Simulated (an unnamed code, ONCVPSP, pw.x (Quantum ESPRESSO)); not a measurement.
From atom to crystal: ONCV potential for tungsten (W)

ONCVPSP 4.0.1.1 (patched build) input, shortened (lines: element, Z, core and valence counts, functional; n l f; lmax; l rc ep ncon nbas qcut; lloc lpopt rc5 dvloc0; l nproj debl; icmod fcfact rcfact), PBEsol, scalar-relativistic:

```
  W 74.00   10    4  -116133      upf
    1    0    2.00
    2    0    2.00
    2    1    6.00
    3    0    2.00
    3    1    6.00
    3    2   10.00
    4    0    2.00
    4    1    6.00
    4    2   10.00
    4    3   14.00
    5    0    2.00
    5    1    6.00
    5    2    4.00
    6    0    2.00
    3
    0    1.70    0.00    4    8    7.30
    1    1.85    0.00    4    7    7.40
    2    2.50    0.00    5   10    6.90
    3    2.25    0.29    3    7    4.20
    4    5    1.55    1.00
    0    3    1.50
    1    1    1.10
    2    2    2.60
    3    1    0.70
    3    5.50    1.20
```

Atomic tests: cutoffs needed: 19 Ha and 23 Ha (the cutoffs (Ha) at which the residual kinetic energy of the hardest occupied pseudo-wave falls to 1 and 0.1 mHa per electron); ghost test: no bound ghost flagged; GHOST(+) flagged for s at 413.6 eV; largest excitation error: -14 meV (all-electron minus pseudo) for 5s2 5p6 5d3 6s0, out of 4 test configurations.

Crystal test: diamond W in pw.x 7.5, no spin, 8³ k-points, Fermi–Dirac smearing 0.01 Ry, cutoffs 55/220 Ry. The reference is all-electron LAPW (unnamed code) with the same functional, mesh and smearing; V0 and B0 come from Birch–Murnaghan fits to the pressures at five volumes. Errors are pseudo minus all-electron; Δ is the rms difference of the E(V) curves that follow from these fits, minima aligned, over ±6 % about the mean V0. Mesh and smearing are coarse, so the numbers serve the comparison and aren't converged zero-temperature values; the lattice is a test structure that the element need not adopt.

All-electron: a0 = 5.760 Å (V0 = 23.89 Å³/atom), B0 = 129.0 GPa.

**Question.** How far does the potential miss the all-electron equation of state?

**Answer.** mean pressure error (GPa): -0.01; a0 (Å): 5.760; a0 error (%): -0.00; B0 error (%): -0.3; Δ (meV/atom): 0.1. The largest radius (2.50 bohr) exceeds half the bond length (2.36 bohr), so the spheres overlap, which is one possible source of error among others.

```json
{"V (Å³/atom)": "22.719", "P all-electron (GPa)": "7.14", "P pseudo (GPa)": "7.11"}
{"V (Å³/atom)": "23.317", "P all-electron (GPa)": "3.29", "P pseudo (GPa)": "3.27"}
{"V (Å³/atom)": "23.915", "P all-electron (GPa)": "-0.12", "P pseudo (GPa)": "-0.13"}
{"V (Å³/atom)": "24.513", "P all-electron (GPa)": "-3.15", "P pseudo (GPa)": "-3.15"}
{"V (Å³/atom)": "25.111", "P all-electron (GPa)": "-5.84", "P pseudo (GPa)": "-5.83"}
```

**Question.** At the middle volume, how do free energy and pressure move when the wave cutoff is lowered (ecutrho kept at four times it)?

**Answer.**

| cutoff (Ry) | shift of F (meV/atom) | shift of P (GPa) |
| --- | --- | --- |
| 25 | +2325.1 | -49.65 |
| 33 | +441.3 | -14.65 |
| 44 | +20.9 | -1.40 |

The run at the middle volume (29 k-points, 8 iterations) took about 41 s on one core of a shared host (Neoverse-N1, 64 threads, 124 GiB, load 57).
